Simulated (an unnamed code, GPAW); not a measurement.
# Ballistic transport through a Pb chain with an O atom bridging one bond, from relaxation to T(E)

Wanted: T(E) of a Pb chain with an O atom bridging one bond at a relaxed geometry in two programs, beside the unrelaxed structure.

Calculated with GPAW 26.7.0 and the unnamed code; unnamed-code plane waves; relaxation of the junction with the lead ends held, in the first sound run; inputs show where later runs differ.

**1. The starting structure**

The cell holds 13 atoms: 12 Pb and 1 O. Cell: a = 9.000 Å, b = 9.000 Å, c = 35.000 Å, α = 90.0°, β = 90.0°, γ = 90.0°. Regions: left lead, 6 atoms (6 Pb); channel, 1 atom (1 O); right lead, 6 atoms (6 Pb). Vacuum lies along a and b. The structure is stacked along c, and the current runs across the ab planes.

**2. Relaxation**

Transmission follows bond lengths closely, so the atoms between the held lead ends are relaxed first, from a slightly shaken start that lets symmetry break.

File input.yaml:

```yaml
crystal:
  lattice:
    - [9.0, 0.0, 0.0]
    - [0.0, 9.0, 0.0]
    - [0.0, 0.0, 35.0]
  atoms:
    - { symbol: Pb, position: [0.5, 0.5, 0.0414285714] }
    - { symbol: Pb, position: [0.5, 0.5, 0.1242857143] }
    - { symbol: Pb, position: [0.5, 0.5, 0.2071428571] }
    - { symbol: Pb, position: [0.5, 0.5, 0.29] }
    - { symbol: Pb, position: [0.5060891885, 0.4897388936, 0.3736783406] }
    - { symbol: Pb, position: [0.5002321241, 0.5043941667, 0.4560448251] }
    - { symbol: O, position: [0.6394006751, 0.5001058125, 0.4995575176] }
    - { symbol: Pb, position: [0.5019349497, 0.5014403562, 0.543979852] }
    - { symbol: Pb, position: [0.4991756539, 0.5023981356, 0.6277465566] }
    - { symbol: Pb, position: [0.5, 0.5, 0.71] }
    - { symbol: Pb, position: [0.5, 0.5, 0.7928571429] }
    - { symbol: Pb, position: [0.5, 0.5, 0.8757142857] }
    - { symbol: Pb, position: [0.5, 0.5, 0.9585714286] }
kpoints:
  mp_grid: { grid: [1, 1, 2] }
hamiltonian:
  xc: pbe
scf:
  occupations: { method: fermi_dirac, width: 0.1 }
relax:
  f_tol: 0.03
  max_steps: 80
  constraints: [{ sites: [0, 1, 2, 3, 9, 10, 11, 12] }]
```

The run is started by

```
dft run input.yaml --threads 4 --pin off --max-ram 8192MiB --backend cpu --events-out ev --progress --plain --runs-dir out
```

Numbers of over 12 decimals in the logs are rounded to 6 here.

The program printed:

```text
Engine: dft, aarch64-unknown-linux-gnu
Pseudopotentials: kind: paw
Pseudopotential: Pb, paw, valence charge 14, recommended cutoff 420 eV (normal), Pb.paw
Pseudopotential: O, paw, valence charge 6, recommended cutoff 420 eV (normal), O.paw
Functional definition: PBE
  parameter kappa = 0.804
  parameter beta = 0.066725
  exchange = pbe_x(kappa = kappa, mu = beta*pi^2/3)
  correlation = pbe_c(beta = beta)
Crystal: 13 atoms, lattice volume = 2835.000 Å³
Basis set: ecut = 420 eV, 55401 PW (Γ), exchange–correlation on 128×128×480 points (8 copies of the dense FFT grid, shifted against one another)
Bands: 105, of which v1, the nominal top of the filled ones, is band 87 counted from 1 (86 counted from 0)
Symmetry: 1 space group operations
Space group: P1 (ITA 1), of the structure as read, at distance tolerance 1.4e-4 Å
k-points: 2
Non-local potential: Pb, projectors of the file, l = 0: 2, l = 1: 2, l = 2: 2, l = 3: 2
Non-local potential: O, projectors of the file, l = 0: 2, l = 1: 2, l = 2: 1
PAW form: soft (Blöchl's): semilocal exchange-correlation on the pseudo side does not see the compensation charge
PAW one-centre angular grid: Pb, 590 points (default); XC on 64 Gauss nodes
PAW one-centre angular grid: O, 110 points (default); XC on 64 Gauss nodes
Initial density: superposition of atomic densities (neutral atoms: chi_scale 0, normalization atom), corrected by the library's trained network
Initial wavefunctions: pseudopotential atomic-orbital guess
Functional: x = pbe(κ = 0.804, μ = 0.219515), c = pbe(β = 0.066725)
SCF iter   1: F=—  HF=-143427.890884 eV  |F-HF|=—  |Δ(HF+E_count)|=         —  Δρ=2.65e-3  dr2=1.98e0  ethr=1.77e-3  ⟨swp⟩=7.0  Hψ=925  notcnv=0
preconditioner: auto → LDOS  [metal: Δε(μ)=0.212 eV  Ē_g=4.477 eV  σ=0.100 eV  W_gap=0.49  n_scr=246 (ndim 8)  ℏωp=4.4 eV  f_vac=0.708  D(μ)=13.99/eV (n_scr^D=38)  β→1.0]
SCF iter   2: F=—  HF=-143427.792970 eV  |F-HF|=—  |Δ(HF+E_count)|=   9.79e-2  Δρ=9.42e-4  dr2=1.11e-1  ethr=1.14e-3  ⟨swp⟩=4.5  Hψ=291  notcnv=0
SCF iter   3: F=—  HF=-143427.795096 eV  |F-HF|=—  |Δ(HF+E_count)|=   2.13e-3  Δρ=4.14e-4  dr2=1.83e-2  ethr=6.38e-5  ⟨swp⟩=2.0  Hψ=396  notcnv=0
SCF iter   4: F=—  HF=-143427.794862 eV  |F-HF|=—  |Δ(HF+E_count)|=   2.34e-4  Δρ=1.29e-4  dr2=9.46e-4  ethr=1.05e-5  ⟨swp⟩=2.0  Hψ=381  notcnv=0
SCF iter   5: F=—  HF=-143427.794944 eV  |F-HF|=—  |Δ(HF+E_count)|=   8.25e-5  Δρ=4.92e-5  dr2=1.78e-4  ethr=5.44e-7  ⟨swp⟩=2.0  Hψ=391  notcnv=0
SCF iter   6: F=-143427.794948 eV  HF=-143427.794946 eV  |F-HF|=2.36e-6  |Δ(HF+E_count)|=   1.60e-6  Δρ=1.19e-5  dr2=6.46e-6  ethr=1.29e-8  ⟨swp⟩=4.0  Hψ=909  notcnv=0
SCF 1 converged in 6 iterations: F = -143427.794948 eV  dr2 = 6.46e-6
  greatest PAW one-centre occupation: 0.980 electrons in one spin orbital (limit 2), on the Pb atom at site 7 (counted from 0), in its partial waves of l = 2
relax step   1: F+E_penalty+E_count = -143427.79494797 eV  Δ(F+E_penalty+E_count) = +0.000e0 eV  max|allowed force component| = 4.297e0 eV/Å  Δτ_max = 0.0000 Å  (6 SCF iters, dr2 threshold 2.25e-5 eV, accepted)
Initial density: handed on by an earlier stage of this run
Initial wavefunctions: those handed on with the density
iter 1 solved again at ethr=2.23e-4 eV; its pass at ethr=3.10e-3 eV (dr2=3.89e-1 eV) is discarded
SCF iter   1: F=—  HF=-143428.515951 eV  |F-HF|=—  |Δ(HF+E_count)|=         —  Δρ=2.62e-3  dr2=3.90e-1  ethr=2.23e-4  ⟨swp⟩=1.0  Hψ=906  notcnv=0
preconditioner: auto → LDOS  [metal: Δε(μ)=0.109 eV  Ē_g=4.171 eV  σ=0.100 eV  W_gap=0.26  n_scr=246 (ndim 8)  ℏωp=4.3 eV  f_vac=0.705  D(μ)=14.02/eV (n_scr^D=38)  β→1.0]
SCF iter   2: F=—  HF=-143428.468108 eV  |F-HF|=—  |Δ(HF+E_count)|=   4.78e-2  Δρ=1.51e-3  dr2=8.94e-2  ethr=2.23e-4  ⟨swp⟩=3.0  Hψ=425  notcnv=0
SCF iter   3: F=—  HF=-143428.453517 eV  |F-HF|=—  |Δ(HF+E_count)|=   1.46e-2  Δρ=4.58e-4  dr2=1.22e-2  ethr=5.14e-5  ⟨swp⟩=2.0  Hψ=410  notcnv=0
SCF iter   4: F=—  HF=-143428.451480 eV  |F-HF|=—  |Δ(HF+E_count)|=   2.04e-3  Δρ=1.09e-4  dr2=8.16e-4  ethr=7.01e-6  ⟨swp⟩=2.0  Hψ=375  notcnv=0
SCF iter   5: F=—  HF=-143428.451610 eV  |F-HF|=—  |Δ(HF+E_count)|=   1.29e-4  Δρ=3.30e-5  dr2=6.48e-5  ethr=4.69e-7  ⟨swp⟩=2.0  Hψ=386  notcnv=0
SCF iter   6: F=-143428.451621 eV  HF=-143428.451622 eV  |F-HF|=3.72e-7  |Δ(HF+E_count)|=   1.20e-5  Δρ=9.86e-6  dr2=4.42e-6  ethr=3.72e-8  ⟨swp⟩=5.0  Hψ=639  notcnv=0
SCF 2 converged in 6 iterations: F = -143428.451621 eV  dr2 = 4.42e-6
  greatest PAW one-centre occupation: 0.980 electrons in one spin orbital (limit 2), on the Pb atom at site 5 (counted from 0), in its partial waves of l = 2
relax step   2: F+E_penalty+E_count = -143428.45162124 eV  Δ(F+E_penalty+E_count) = -6.567e-1 eV  max|allowed force component| = 6.484e-1 eV/Å  Δτ_max = 0.1920 Å  (6 SCF iters, dr2 threshold 1.00e-4 eV, accepted)
SCF iter   1: F=—  HF=-143428.605024 eV  |F-HF|=—  |Δ(HF+E_count)|=         —  Δρ=1.50e-3  dr2=1.88e-1  ethr=1.97e-3  ⟨swp⟩=7.5  Hψ=690  notcnv=0
preconditioner: auto → LDOS  [metal: Δε(μ)=0.109 eV  Ē_g=3.959 eV  σ=0.100 eV  W_gap=0.26  n_scr=246 (ndim 8)  ℏωp=4.2 eV  f_vac=0.705  D(μ)=14.89/eV (n_scr^D=38)  β→1.0]
SCF iter   2: F=—  HF=-143428.590064 eV  |F-HF|=—  |Δ(HF+E_count)|=   1.50e-2  Δρ=7.63e-4  dr2=2.62e-2  ethr=1.08e-4  ⟨swp⟩=2.0  Hψ=426  notcnv=0
SCF iter   3: F=—  HF=-143428.589234 eV  |F-HF|=—  |Δ(HF+E_count)|=   8.30e-4  Δρ=3.59e-4  dr2=9.14e-3  ethr=1.50e-5  ⟨swp⟩=2.0  Hψ=402  notcnv=0
SCF iter   4: F=—  HF=-143428.588147 eV  |F-HF|=—  |Δ(HF+E_count)|=   1.09e-3  Δρ=1.45e-4  dr2=1.82e-3  ethr=5.25e-6  ⟨swp⟩=2.0  Hψ=350  notcnv=0
SCF iter   5: F=—  HF=-143428.588022 eV  |F-HF|=—  |Δ(HF+E_count)|=   1.25e-4  Δρ=3.68e-5  dr2=1.26e-4  ethr=1.05e-6  ⟨swp⟩=2.5  Hψ=373  notcnv=0
SCF iter   6: F=-143428.588017 eV  HF=-143428.588019 eV  |F-HF|=1.14e-6  |Δ(HF+E_count)|=   3.57e-6  Δρ=8.62e-6  dr2=3.93e-6  ethr=1.51e-8  ⟨swp⟩=4.0  Hψ=974  notcnv=0
SCF 3 converged in 6 iterations: F = -143428.588017 eV  dr2 = 3.93e-6
relax step   3: F+E_penalty+E_count = -143428.58801739 eV  Δ(F+E_penalty+E_count) = -1.364e-1 eV  max|allowed force component| = 3.426e-1 eV/Å  Δτ_max = 0.1980 Å  (6 SCF iters, dr2 threshold 2.63e-5 eV, accepted)
[... from here on, the SCF cycles and remarks between the steps are left out ...]
relax step   4: F+E_penalty+E_count = -143428.71740922 eV  Δ(F+E_penalty+E_count) = -1.294e-1 eV  max|allowed force component| = 5.889e-1 eV/Å  Δτ_max = 0.2000 Å  (6 SCF iters, dr2 threshold 7.33e-6 eV, accepted)
relax step   5: F+E_penalty+E_count = -143428.84800169 eV  Δ(F+E_penalty+E_count) = -1.306e-1 eV  max|allowed force component| = 3.654e-1 eV/Å  Δτ_max = 0.1905 Å  (5 SCF iters, dr2 threshold 9.68e-5 eV, accepted)
relax step   6: F+E_penalty+E_count = -143428.93018763 eV  Δ(F+E_penalty+E_count) = -8.219e-2 eV  max|allowed force component| = 1.432e-1 eV/Å  Δτ_max = 0.1959 Å  (5 SCF iters, dr2 threshold 5.14e-5 eV, accepted)
relax step   7: F+E_penalty+E_count = -143428.96955590 eV  Δ(F+E_penalty+E_count) = -3.937e-2 eV  max|allowed force component| = 1.223e-1 eV/Å  Δτ_max = 0.2000 Å  (6 SCF iters, dr2 threshold 3.15e-6 eV, accepted)
relax step   8: F+E_penalty+E_count = -143428.97702421 eV  Δ(F+E_penalty+E_count) = -7.468e-3 eV  max|allowed force component| = 8.747e-2 eV/Å  Δτ_max = 0.1365 Å  (6 SCF iters, dr2 threshold 2.29e-6 eV, accepted)
relax step   9: F+E_penalty+E_count = -143428.98411744 eV  Δ(F+E_penalty+E_count) = -7.093e-3 eV  max|allowed force component| = 3.745e-2 eV/Å  Δτ_max = 0.1952 Å  (6 SCF iters, dr2 threshold 3.92e-6 eV, accepted)
relax step  10: F+E_penalty+E_count = -143428.98759783 eV  Δ(F+E_penalty+E_count) = -3.480e-3 eV  max|allowed force component| = 9.464e-2 eV/Å  Δτ_max = 0.1964 Å  (8 SCF iters, accepted)
relax step  11: F+E_penalty+E_count = -143428.98940038 eV  Δ(F+E_penalty+E_count) = -1.803e-3 eV  max|allowed force component| = 1.044e-1 eV/Å  Δτ_max = 0.1699 Å  (6 SCF iters, dr2 threshold 1.64e-6 eV, accepted)
relax step  12: F+E_penalty+E_count = -143428.99076589 eV  Δ(F+E_penalty+E_count) = -1.366e-3 eV  max|allowed force component| = 3.002e-2 eV/Å  Δτ_max = 0.0769 Å  (5 SCF iters, dr2 threshold 1.09e-5 eV, accepted)
SCF iter   1: F=—  HF=-143428.992026 eV  |F-HF|=—  |Δ(HF+E_count)|=         —  Δρ=5.11e-4  dr2=5.58e-3  ethr=2.75e-5  ⟨swp⟩=3.5  Hψ=542  notcnv=0
preconditioner: auto → LDOS  [metal: Δε(μ)=0.191 eV  Ē_g=4.225 eV  σ=0.100 eV  W_gap=0.44  n_scr=246 (ndim 8)  ℏωp=4.4 eV  f_vac=0.700  D(μ)=14.09/eV (n_scr^D=38)  β→1.0]
SCF iter   2: F=—  HF=-143428.990942 eV  |F-HF|=—  |Δ(HF+E_count)|=   1.08e-3  Δρ=1.87e-4  dr2=1.35e-3  ethr=3.21e-6  ⟨swp⟩=2.0  Hψ=417  notcnv=0
SCF iter   3: F=—  HF=-143428.990716 eV  |F-HF|=—  |Δ(HF+E_count)|=   2.26e-4  Δρ=5.88e-5  dr2=1.42e-4  ethr=7.76e-7  ⟨swp⟩=2.0  Hψ=385  notcnv=0
SCF iter   4: F=—  HF=-143428.990676 eV  |F-HF|=—  |Δ(HF+E_count)|=   4.05e-5  Δρ=1.38e-5  dr2=7.64e-6  ethr=8.19e-8  ⟨swp⟩=2.0  Hψ=385  notcnv=0
SCF iter   5: F=—  HF=-143428.991020 eV  |F-HF|=—  |Δ(HF+E_count)|=   3.44e-4  Δρ=4.21e-6  dr2=1.22e-6  ethr=4.39e-9  ⟨swp⟩=2.0  Hψ=393  notcnv=0
SCF iter   6: F=—  HF=-143428.991021 eV  |F-HF|=—  |Δ(HF+E_count)|=   4.17e-7  Δρ=1.49e-6  dr2=1.09e-7  ethr=7.00e-10  ⟨swp⟩=2.0  Hψ=387  notcnv=0
SCF iter   7: F=-143428.991021 eV  HF=-143428.991021 eV  |F-HF|=3.90e-9  |Δ(HF+E_count)|=   6.87e-9  Δρ=5.00e-7  dr2=1.32e-8  ethr=5.75e-11  ⟨swp⟩=5.0  Hψ=763  notcnv=0
SCF 13 converged in 7 iterations: F = -143428.991021 eV  dr2 = 1.32e-8
relax step  13: F+E_penalty+E_count = -143428.99102063 eV  Δ(F+E_penalty+E_count) = -2.547e-4 eV  max|allowed force component| = 1.013e-2 eV/Å  Δτ_max = 0.0422 Å  (7 SCF iters, accepted)
SCF converged after 7 iterations
Free energy (F): -143428.991021 eV
Harris-Foulkes:  -143428.991021 eV  (|F-HF|=3.90e-9)
Internal energy: -143428.503695 eV  (E = F + TS)
E sigma→0 (E₀):  -143428.747358 eV
Entropy (-TS):   -0.487326 eV (-37.487 meV/atom)
Fermi energy:    -2.082517 eV
--- Per-component energies (eV) ---
  E_band       = -2659.512989
  E_kinetic    = 3627.872176
  E_local      = -35363.769679  (includes V_loc(G=0)·N_el)
  E_nonlocal   = 4243.303988
  E_hartree    = 15274.441965
  E_xc         = -2700.675774
  E_vxc        = -1653.020740  (∫ρ·V_xc dr)
  E_paw        = -125030.543472  (= ΣΔE_a)
  E_vpaw       = -4062.783778  (= ΣTr[D̂ρ^β])
  E_aug_tail   = 0.002940  (compensation charges beyond the density's cutoff)
  E_ewald      = -3479.135839
  E_smearing   = -0.487326  (= −TS)
  E_closure    = -0.000000  (closes the sum)
  Σ components = -143428.991021   (vs F -143428.991021, Δ=0.00e0)
--- Forces (eV/Å), atoms counted from 1 ---
  atom   1  Pb     0.01806864    -0.00314772    -0.09168217
  atom   2  Pb     0.01090170    -0.00116102    -0.08488444
  atom   3  Pb    -0.00926108     0.00116551     0.04586480
  atom   4  Pb    -0.02185729     0.00467670     0.53493275
  atom   5  Pb     0.00547228     0.00468650     0.00396192
  atom   6  Pb    -0.00701712    -0.00753129    -0.00054741
  atom   7  O     -0.00043283     0.00395060    -0.00225835
  atom   8  Pb     0.00690087    -0.01013264     0.00390939
  atom   9  Pb    -0.00058593     0.00545718    -0.00230533
  atom  10  Pb    -0.02152133     0.00403051    -0.53563496
  atom  11  Pb    -0.00923067     0.00171802    -0.04636182
  atom  12  Pb     0.01115323    -0.00155068     0.07975084
  atom  13  Pb     0.01741955    -0.00214048     0.09525918
  max |Σ_I F_I| component: 2.12e-5 eV/Å
--- Relaxed structure (13 steps of the walk, 13 accepted, 0 SCFs on fresh bases) ---
  F+E_penalty+E_count = -143428.99102063 eV   max|allowed force component| = 1.013e-2 eV/Å
  atoms:
    - { symbol: Pb, position: [0.5, 0.5, 0.0414285714] }
    - { symbol: Pb, position: [0.5, 0.5, 0.124286] }
    - { symbol: Pb, position: [0.5, 0.5, 0.2071428571] }
    - { symbol: Pb, position: [0.5, 0.5, 0.290000] }
    - { symbol: Pb, position: [0.588213, 0.487970, 0.369950] }
    - { symbol: Pb, position: [0.383761, 0.520314, 0.445296] }
    - { symbol: O, position: [0.487604, 0.503758, 0.500292] }
    - { symbol: Pb, position: [0.381616, 0.519095, 0.555060] }
    - { symbol: Pb, position: [0.588547, 0.489235, 0.630034] }
    - { symbol: Pb, position: [0.5, 0.5, 0.71] }
    - { symbol: Pb, position: [0.5, 0.5, 0.7928571429] }
    - { symbol: Pb, position: [0.5, 0.5, 0.8757142857] }
    - { symbol: Pb, position: [0.5, 0.5, 0.9585714286] }
```

Wall time 85 s (4 threads of Arm Neoverse V2, shared host); peak memory 3.3 GiB; 5.5 min of CPU time.

The steps of the relaxation:

```
step  energy less that of the first step (eV)  largest force component (eV/Å)
   1                                   0.0000                          4.2971
   2                                  -0.6567                          0.6484
   3                                  -0.7931                          0.3426
   4                                  -0.9225                          0.5889
   5                                  -1.0531                          0.3654
   6                                  -1.1352                          0.1432
   7                                  -1.1746                          0.1223
   8                                  -1.1821                          0.0875
   9                                  -1.1892                          0.0375
  10                                  -1.1927                          0.0946
  11                                  -1.1945                          0.1044
  12                                  -1.1958                          0.0300
  13                                  -1.1961                          0.0101
```

The atoms that moved most (Å):

```
atom      dx      dy      dz  length
  O7  -1.366   0.033   0.026   1.367
 Pb8  -1.083   0.159   0.388   1.161
 Pb6  -1.048   0.143  -0.376   1.123
 Pb9   0.804  -0.118   0.080   0.817
 Pb5   0.739  -0.016  -0.131   0.751
```

Numbers from this step:

- free energy: -143428.9910 eV
- smearing term TS: 0.4873 eV
- symmetry operations: 1

The relaxation lowered the energy of the cell by 1.20 eV.

[end of part 1 of 4]

[Logs are printed without paths, hosts, clocks, repeated set-up lines and the standing remarks that a program may print on its own settings, such as how far it seeks lower states.]

[Hosts, paths, dates, database ids (printed as entryN), source tags and the programs' standing remarks are cut or masked in the printed files.]
